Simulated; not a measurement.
This log comes from an electronic-structure code, run on AlBSb₂ as one 8-atom ordering (Cm) on the zincblende lattice. The geometry is the r2SCAN minimum.

The cell:
```cif
data_structure
_symmetry_space_group_name_H-M 'P 1'
_symmetry_Int_Tables_number 1
_cell_length_a 6.9431
_cell_length_b 6.9431
_cell_length_c 7.1268
_cell_angle_alpha 98.985
_cell_angle_beta 98.985
_cell_angle_gamma 33.520
_cell_volume 187.19
loop_
_atom_site_label
_atom_site_type_symbol
_atom_site_fract_x
_atom_site_fract_y
_atom_site_fract_z
_atom_site_occupancy
B1 B 0.99652 0.99652 0.97901 1
Al1 Al 0.50370 0.50370 0.50158 1
B2 B 0.25499 0.25499 0.76682 1
Al2 Al 0.74614 0.74614 0.24601 1
Sb1 Sb 0.54546 0.54546 0.14773 1
Sb2 Sb 0.07865 0.07865 0.71670 1
Sb3 Sb 0.82075 0.82075 0.91926 1
Sb4 Sb 0.30380 0.30380 0.47289 1
```

The output, standing remarks left out:
```
scf.n_extra_bands = 6 over 36 filled bands (N_el = 72.0): the run solves 42 bands
Pseudopotential: B, paw, valence charge 3, recommended cutoff 420 eV (normal)
Pseudopotential: Al, paw, valence charge 3, recommended cutoff 420 eV (normal)
Pseudopotential: Sb, paw, valence charge 15, recommended cutoff 420 eV (normal)
Functional definition: PBE0
Crystal: 8 atoms, lattice volume = 187.186 Å³
Basis set: ecut = 420 eV, 3647 PW (Γ)
Bands: 42, of which v1, the nominal top of the filled ones, is band 36 counted from 1 (35 counted from 0)
Symmetry: 2 space group operations
Space group: Cm (ITA 8)
k-points: 14 of 32 (time reversal used)
preconditioner: auto → none  [insulator: Δε(μ)=1.395 eV  ℏωp=15.4 eV]
hybrid outer 1: dexx = +3.237e-2 eV, tail = 1.31e-4 eV
hybrid outer 2: dexx = +6.664e-6 eV, tail = 4.16e-8 eV, Δε = 2.51e-3 eV, ΔF = 1.43e-2 eV/Å
hybrid outer 3: dexx = +1.987e-9 eV, tail = 6.38e-10 eV, Δε = 2.44e-5 eV, ΔF = 1.05e-4 eV/Å
Free energy (F): -27338.502471 eV
Fermi energy:    7.773981 eV
--- Per-component energies (eV) ---
  E_band       = -891.554297
  E_kinetic    = 963.322472
  E_local      = -7332.279801
  E_nonlocal   = 1499.116585
  E_hartree    = 3333.689248
  E_xc         = -535.222707
  E_vxc        = -399.313467
  E_exx        = -209.420242
  E_paw        = -19370.736058
  E_vpaw       = -1870.938512
  E_ewald      = -5687.016365
  E_core_change = 0.044410
--- Forces (eV/Å), atoms counted from 1 ---
  atom   1  B     -0.00743      0.00000    -0.00547
  atom   2  Al      0.00058      0.00000    -0.01760
  atom   3  B     -0.00177      0.00000    -0.02636
  atom   4  Al    -0.00179      0.00000    -0.02823
  atom   5  Sb    -0.02295      0.00000    -0.07172
  atom   6  Sb      0.03479      0.00000      0.09720
  atom   7  Sb      0.04496      0.00000    -0.03870
  atom   8  Sb    -0.04639      0.00000      0.09087
--- Stress (GPa, compression-positive) ---
       -1.055549       0.000000       0.082286
        0.000000      -0.365167       0.000000
        0.082284       0.000000      -1.301234
  P = ⅓ Tr σ = -0.9073 GPa (-9.073 kbar)
--- Band table (eV; the first three rows and the last of 14) ---
  k-point 0: bands = […, 4.7858, 5.9079, 6.6454, 7.2940, 7.3764, 7.7740, 9.3985, 9.7703, 10.7114, 11.0692, …]
  k-point 1: bands = […, 4.5341, 5.0503, 5.7918, 6.1825, 6.4580, 6.9609, 10.0874, 10.2297, 11.1889, 11.3216, …]
  k-point 2: bands = […, 4.1424, 4.4743, 4.9487, 5.3108, 5.9424, 6.7543, 10.7227, 11.0102, 11.3362, 11.4771, …]
  k-point 13: bands = […, 4.5120, 5.1148, 5.2904, 5.6075, 6.5689, 7.3164, 9.7130, 10.1688, 10.8833, 11.3828, …]
```

The file bands.tsv (bands near the Fermi energy, numbered from 0, rounded):
```tsv
# k_distance	band_31	band_32	band_33	band_34	band_35	band_36	band_37	band_38	band_39
# fermi_ev = 7.773981
# [0, 0, 0] at k_distance = 0.000000
# [-0.2732935923, 0.2732935923, 0] at k_distance = 0.857653
# [0.2732935923, 0.7267064077, 0] at k_distance = 1.358430
# [0.5, 0.5, 0] at k_distance = 2.069882
# [0.5, 0.5, -0.5] at k_distance = 2.516677
# [0.2662053307, 0.7337946693, -0.5] at k_distance = 3.250374
# [-0.2662053307, 0.2662053307, -0.5] at k_distance = 3.740015
# [0, 0, -0.5] at k_distance = 4.575423
# [0, 0.5, -0.5] at k_distance = 5.395712
# levels_relative_to = fermi_ev
0.000	-1.866	-1.129	-0.480	-0.398	0.000	1.625	1.996	2.937	3.295
0.858	-3.832	-3.805	-2.967	-2.702	-1.814	2.453	2.687	3.303	4.469
1.358	-3.832	-3.805	-2.967	-2.702	-1.814	2.453	2.687	3.303	4.469
2.070	-1.783	-1.432	-1.220	-0.848	-0.526	1.434	1.632	1.979	2.964
2.517	-2.659	-2.484	-2.167	-1.205	-0.458	1.939	2.395	3.109	3.609
3.250	-3.190	-3.184	-2.727	-2.313	-1.944	1.827	1.891	2.583	2.735
3.740	-3.190	-3.184	-2.727	-2.313	-1.944	1.827	1.891	2.583	2.735
4.575	-2.724	-1.982	-1.592	-1.316	-0.813	2.313	2.456	3.415	3.548
5.396	-3.418	-2.982	-2.741	-1.787	-1.672	1.668	1.896	1.941	2.499
```
In order the rows are Γ, C, C₂, Y₂, M₂, D, D₂, A, L₂.

Q: Write the input file that gave this output.

A:
```yaml
crystal:
  # lattice and atoms as above
kpoints:
  mp_grid: { grid: [4, 4, 2] }
  band_path:
    path:
      - [0.0, 0.0, 0.0]
      - [-0.2732935923, 0.2732935923, 0.0]
      - [0.2732935923, 0.7267064077, 0.0]
      - [0.5, 0.5, 0.0]
      - [0.5, 0.5, -0.5]
      - [0.2662053307, 0.7337946693, -0.5]
      - [-0.2662053307, 0.2662053307, -0.5]
      - [0.0, 0.0, -0.5]
      - [0.0, 0.5, -0.5]
    npoints: 1
hamiltonian:
  xc: pbe0
scf:
  occupations: { method: fixed }
  n_extra_bands: 6
output:
  forces: true
  stress: true
  eigenvalues: true
```
The exchange loop and the term E_exx show exact exchange. A single point prints forces and stress when the output block asks for them. Not every key shows in the log; this is the file that was used, less any keys that only write grids.

Run as `dft run input.yaml --threads 4 --pin off --max-ram 6451MiB --backend cpu --events-out ev --progress --plain --runs-dir out`. Wall time 3.4 min on 4 threads of Arm Neoverse V1, on a shared host, load about 0.5 per core; peak host memory 2.9 GiB.

No spin polarisation and no zero-point or thermal motion; the cell was built from a prototype and may be hypothetical.

Spin-orbit coupling is left out, which matters wherever the heavy atoms make up the band edges.

The stress of a hybrid is loosely converged in these runs.
